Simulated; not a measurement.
# TiSi (CsCl type): how the settings move a single-point run

How sensitive is a single-point run of TiSi (CsCl type) to its settings? A reference run comes first, then two runs with altered input.

Computed with an electronic-structure code (reference: DFT, PBE, norm-conserving pseudopotentials, the program's default files, scalar-relativistic, unless a step's input says otherwise).

### Step 1. Starting point

The structure is cubic, space group Pm-3m (No. 221). Conventional cell: a = 3.007 Å, b = 3.007 Å, c = 3.007 Å, α = 90.00°, β = 90.00°, γ = 90.00°. Ti (site symmetry m-3m) has 8 Si at 2.60 Å in its first shell of neighbours. Around Si (site symmetry m-3m) lie 8 Ti at 2.60 Å.

Structure file:

```cif
data_structure
_symmetry_space_group_name_H-M 'P 1'
_symmetry_Int_Tables_number 1
_cell_length_a 3.0068
_cell_length_b 3.0068
_cell_length_c 3.0068
_cell_angle_alpha 90.000
_cell_angle_beta 90.000
_cell_angle_gamma 90.000
_cell_volume 27.18
loop_
_atom_site_label
_atom_site_type_symbol
_atom_site_fract_x
_atom_site_fract_y
_atom_site_fract_z
_atom_site_occupancy
Ti1 Ti 0.00000 0.00000 0.00000 1
Si1 Si 0.50000 0.50000 0.50000 1
```

### Step 2. Reference

The input, input.yaml:

```yaml
crystal:
  lattice:
    - [3.0067581775, 0.0, 0.0]
    - [0.0, 3.0067581775, 0.0]
    - [0.0, 0.0, 3.0067581775]
  atoms:
    - { symbol: Ti, position: [0.0, 0.0, 0.0] }
    - { symbol: Si, position: [0.5, 0.5, 0.5] }
kpoints:
  mp_grid: { grid: [14, 14, 14] }
scf:
  occupations: { method: fermi_dirac, width: 0.05 }
hamiltonian:
  xc: pbe
  pseudopotentials: { kind: nc }
output:
  forces: true
  stress: true
  eigenvalues: true
```

Started as:

```bash
> dft run input.yaml --threads 1 --pin off --max-ram 2048MiB --backend cpu --events-out ev --progress --plain --runs-dir out
```

### Step 3. Changing settings: n_extra_bands 1, ecutrho_ratio 9

Changes to input.yaml since step 2:

```diff
@@ -12,2 +12,3 @@
   occupations: { method: fermi_dirac, width: 0.05 }
+  n_extra_bands: 1
 hamiltonian:
@@ -19 +20,3 @@
   eigenvalues: true
+basis:
+  ecutrho_ratio: 9
```

### Step 4. Changing settings: eigensolver.kind davidson, xc_grid 1

Changes to input.yaml since step 2:

```diff
@@ -12,2 +12,3 @@
   occupations: { method: fermi_dirac, width: 0.05 }
+  eigensolver: { kind: davidson }
 hamiltonian:
@@ -19 +20,3 @@
   eigenvalues: true
+basis:
+  xc_grid: 1
```

**Question.** What will these runs give? Wanted: for each run, ending; energy change; pressure; gap; force.

**Answer**, as computed:

| run | ending | energy change | pressure (GPa) | gap (eV) | force (eV/Å) | cycles | time |
| --- | --- | --- | --- | --- | --- | --- | --- |
| reference | converged | 0 | 16.2 | 0.00 | 0.00 | 7 | 10 s |
| 1: n_extra_bands 1, ecutrho_ratio 9 | converged | 0.0 meV/atom | 16.2 | 0.00 | 0.00 | 7 | 9.8 s |
| 2: eigensolver.kind davidson, xc_grid 1 | converged | 0.0 meV/atom | 16.2 | 0.00 | 0.00 | 8 | 12 s |

Residual by cycle in the longest SCF loop of each run; runs are numbered as in the table. The quantity is the density residual dr2, in eV.

| cycle | reference | run 1 | run 2 |
| --- | --- | --- | --- |
| 1 | 0.194 | 0.195 | 0.196 |
| 2 | 0.0729 | 0.0729 | 0.0703 |
| 3 | 0.168 | 0.169 | 0.0919 |
| 4 | 4.8e-4 | 5.1e-4 | 0.001 |
| 5 | 2.3e-5 | 1.5e-5 | 6.0e-4 |
| 6 | 8.1e-8 | 1.3e-7 | 1.3e-4 |
| 7 | 5.3e-9 | 1.1e-8 | 8.3e-7 |
| 8 | - | - | 8.8e-8 |

Of the converged runs whose energies compare with the reference's, none moves it noticeably. The structure is not at rest: the sound run finds 16 GPa, so these are no properties of the relaxed crystal. The reference leaves spin out although Ti can carry a moment, so its state need not be the lowest.

Time and hardware: 3 timed runs behind this (inputs of 2 atoms) needed 9.8 to 12 s of wall time each, on one thread of Arm Neoverse V2. The hosts were shared, so the times are rough. The program was a development build.
